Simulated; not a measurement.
**Kick test of a cell of TmS**

The cell was found from a structure generator's guess, not taken from experiment.

The calculation used DFT PBE, scalar-relativistic, plane waves, PAW, and for the lanthanide a 4f-in-core norm-conserving potential. Plane waves to 690 eV, a k mesh through Γ of 18×18×18 on the computed 2-atom cell and Gaussian smearing (0.10 eV); no spin polarisation.

The cell below (2 atoms, space group Fm-3m (No. 225)) is relaxed within its symmetry.

```xyz
2
Lattice="0.0000 2.7112 2.7112 2.7112 0.0000 2.7112 2.7112 2.7112 0.0000" Properties=species:S:1:pos:R:3 pbc="T T T"
Tm    0.0000    0.0000    0.0000
S     2.7112    2.7112    2.7112
```

For the test a repeat of it with 4 atoms (edges 3.83, 3.83, 6.64 Å) was strained at random (σ = 1.5 % a component), the atoms were moved at random (σ = 0.05 Å), and all was relaxed again on a coarse 6×6×6 mesh (in the run’s order of axes) with 0.20 eV smearing, with no symmetry imposed.

An odd number of valence electrons (the lanthanide is held trivalent, its 4f shell in the core) allows no gap without spin; another valence of the lanthanide, a larger cell or a magnetic state could open one.

Problem. Does it come back?

Solution. It returns, within 1 meV/atom of the unmoved cell on that mesh and with the same symmetry when read at 0.1 Å (R-3m at 0.01 Å, so small strains and shifts remain). No instability shows in this cell; modes of other wave vectors, which need another repeat, aren't tested.

The lanthanide is trivalent by construction, without f bands, f moments or other valences.

Wall times, where recorded: PBE single point (4 atoms), 5.6 s; PBE cell relaxation (2 runs, 2 to 4 atoms), 52 s to 3.1 min each. They ran on one thread of Arm Neoverse V1. Launch command: `dft run input.yaml --threads 1 --pin off --max-ram 2560MiB --backend cpu --events-out ev --progress --plain --runs-dir out`. The times give a sense of scale, and aren't a controlled comparison. The hosts were shared, and the program was a development build.
